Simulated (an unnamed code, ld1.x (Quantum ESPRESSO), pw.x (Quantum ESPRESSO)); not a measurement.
## Ir: does the TM potential hold in the solid?

* Element: iridium
* Generator: ld1.x (Quantum ESPRESSO) 7.5
* Type: norm-conserving Troullier–Martins (Kleinman–Bylander form)
* Functional: PBEsol
* Relativity: scalar-relativistic
* Frozen core: [Xe] 4f14
* Valence charge: 9
* Reference configuration: 5d7 6s2 6p0
* Partial waves: 6s (bound): rc 3.22 bohr; 5d (bound): rc 2.18 bohr; 6p (bound, empty): rc 4.74 bohr
* Local potential: the p channel
* Core correction: Bessel-smoothed model core inside 1.45 bohr

Crystal test: bcc Ir in pw.x 7.5, no spin, 15³ k-points, Fermi–Dirac smearing 0.01 Ry, cutoffs 55/220 Ry. The reference is all-electron LAPW (unnamed code) with the same functional, mesh and smearing; V0 and B0 come from Birch–Murnaghan fits to the pressures at five volumes. Errors are pseudo minus all-electron; Δ is the rms difference of the E(V) curves that follow from these fits, minima aligned, over ±6 % about the mean V0. Mesh and smearing are coarse, so the numbers serve the comparison and aren't converged zero-temperature values; the lattice is a test structure that the element need not adopt.

All-electron: a0 = 3.079 Å (V0 = 14.59 Å³/atom), B0 = 339.1 GPa.

How far does the potential miss the all-electron equation of state?

mean pressure error (GPa): -37.61. The pressure does not cross zero within the volumes sampled, so no fit is given. The largest radius (4.74 bohr) exceeds half the bond length (2.52 bohr), so the spheres overlap, which is one possible source of error among others. This is a poor potential for the solid. Atomic configuration tests: 2 of 7 tests not solved or not reliable.

| V (Å³/atom) | P all-electron (GPa) | P pseudo (GPa) |
| --- | --- | --- |
| 13.847 | 20.24 | -13.27 |
| 14.212 | 9.56 | -26.97 |
| 14.576 | 0.36 | -38.12 |
| 14.940 | -7.55 | -47.11 |
| 15.305 | -14.36 | -54.31 |

At the middle volume, how do free energy and pressure move when the wave cutoff is lowered (ecutrho kept at four times it)?

| cutoff (Ry) | shift of F (meV/atom) | shift of P (GPa) |
| --- | --- | --- |
| 25 | +3068.8 | -150.34 |
| 33 | +237.9 | -20.49 |
| 44 | +2.9 | +0.07 |

The run at the middle volume (120 k-points, 7 iterations) took about 9.1 s on one core of a shared host (Neoverse-V1, 32 threads, 247 GiB, load 16).
